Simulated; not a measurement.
These are results of DFT PBE, scalar-relativistic, plane waves, PAW, not measurements. Settings: cutoff 420 eV, Γ-centred meshes spaced at most about 0.3 Å⁻¹, and about 0.25 Å⁻¹ or finer for metals (2π included), Gaussian smearing. Spin is collinear in cells that carry moments; the others ran without spin or lost their moments.

Temperature and zero-point effects are left out.

Two relaxed structures of TiAl5:

A. (parallel moments up to 1.0 μB)

```
CELL_PARAMETERS angstrom
4.96545 0.00000 0.00000
-2.48272 4.30021 0.00000
0.00000 0.00000 4.63932
ATOMIC_POSITIONS crystal
Al 0.33333 0.66667 0.00000
Al 0.00000 0.66971 0.50000
Al 0.66971 0.00000 0.50000
Al 0.33029 0.33029 0.50000
Al 0.66667 0.33333 0.00000
Ti 0.00000 0.00000 0.00000
```

B. (no moments)

```
CELL_PARAMETERS angstrom
2.87254 0.00000 0.00000
-1.43627 2.48770 0.00000
0.00000 0.00000 13.96449
ATOMIC_POSITIONS crystal
Ti 0.66667 0.33333 0.00000
Al 0.00000 0.00000 0.83764
Al 0.66667 0.33333 0.67151
Al 0.00000 0.00000 0.50000
Al 0.66667 0.33333 0.32849
Al 0.00000 0.00000 0.16236
```

Question: Which placement of the atoms is lower in energy, and by how much?

Answer: They are level within the accuracy (6 meV/atom apart, with B the lower in these runs). The two share one framework of sites and differ in which element sits where. A has Al and Ti ordered on hcp sites, space group P-62m (No. 189), 16.5 Å³/atom and no gap on its mesh; B has Ti and Al ordered on hcp sites, space group P-6m2 (No. 187), 16.6 Å³/atom and no gap. Counting all near atoms (those within 1.25 times the shortest distance at each site), A and B both have Ti 12, Al 12. Their magnetic states differ too. In A, Al on a site of symmetry -6 is surrounded by 9 Al at 2.85–2.87 Å and 3 Ti at 2.87 Å; Al on a site of symmetry m2m is surrounded by 10 Al at 2.84–2.88 Å and 2 Ti at 2.84 Å; Ti is surrounded by 12 Al at 2.84–2.87 Å. In B, around Ti lie 6 Al at 2.81 Å and 6 Ti at 2.87 Å; Al on a site of symmetry 3m is surrounded by 3 Ti at 2.81 Å and 9 Al at 2.85–2.87 Å; Al on a second site of symmetry 3m is surrounded by 12 Al at 2.85–2.91 Å; 1 more site not described. Both come from invented guesses. The lowest form computed isn't among them: it has space group I4/mmm (No. 139), 19.8 Å³/atom and lies 27 meV/atom below the best shown.

The k mesh leaves some 4 meV/atom of noise in the energy of each metallic cell. Another magnetic order may lie lower. Cells relaxed within their symmetry can be saddle points.
